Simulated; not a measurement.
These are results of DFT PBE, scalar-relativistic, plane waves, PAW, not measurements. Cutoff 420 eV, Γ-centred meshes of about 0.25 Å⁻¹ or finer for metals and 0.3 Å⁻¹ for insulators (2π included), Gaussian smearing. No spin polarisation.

A search over trial structures of In6O gave this relaxed cell.

```yaml
crystal:
  lattice:
    - [3.32093, 0.00000, 0.00000]
    - [-1.66047, 2.87601, 0.00000]
    - [0.00000, 0.00000, 17.90739]
  atoms:
    - { symbol: In, position: [0.66667, 0.33333, 0.91345] }
    - { symbol: In, position: [0.33333, 0.66667, 0.08655] }
    - { symbol: In, position: [0.00000, 0.00000, 0.73882] }
    - { symbol: In, position: [0.66667, 0.33333, 0.42162] }
    - { symbol: In, position: [0.33333, 0.66667, 0.57839] }
    - { symbol: In, position: [0.00000, 0.00000, 0.26118] }
    - { symbol: O, position: [0.00000, 0.00000, 0.00000] }
```

Wave vectors count in units of this cell's reciprocal vectors.

Question: Is it a true minimum?

Answer: No. The phonons on a 3×3×1 q mesh of the computed 7-atom cell go imaginary, to 21i cm⁻¹ at q = (0.00, 0.00, 0.00). (Phonon run: 12×12×2 k mesh, Gaussian smearing of 0.10 eV.) With atoms moved at random and symmetry off, it falls by 56 meV/atom into P3m1 (No. 156). Conventional cell: a = 3.383 Å, c = 17.524 Å. In on its first site has 1 O at 2.30 Å, 9 In at 3.38–3.46 Å and 3 In at 3.91 Å; In on its second site is surrounded by 3 O at 2.23 Å, 1 In at 3.01 Å and 6 In at 3.38 Å; around In on its third site lie 12 In at 3.38–3.46 Å; O has 4 In at 2.23–2.30 Å; 3 more sites not described.

```
CELL_PARAMETERS angstrom
3.38303 0.00000 0.00000
-1.69152 2.92979 0.00000
0.00000 0.00000 17.52407
ATOMIC_POSITIONS crystal
In 0.00000 0.00000 0.10329
In 0.33333 0.66667 0.91009
In 0.33333 0.66667 0.26625
In 0.00000 0.00000 0.58498
In 0.66667 0.33333 0.42509
In 0.33333 0.66667 0.73840
O 0.00000 0.00000 0.97190
```

Phonons of metals hang on the k mesh and the smearing.

Wall-clock times, where recorded: PBE cell relaxation (2 runs, 7 atoms), 88 s to 6.8 min each on 1 to 4 threads; PBE phonon run, 19 min on 3 threads. They ran on Arm Neoverse V2 or Intel Xeon 6975P-C (Granite Rapids). Launch command of the longest: `dft run input.yaml --threads 3 --pin off --max-ram 7680MiB --backend cpu --events-out ev --progress --plain --runs-dir out`. Each time covers all that its run computed. The hosts were shared, so the times are rough. The program was a development build.
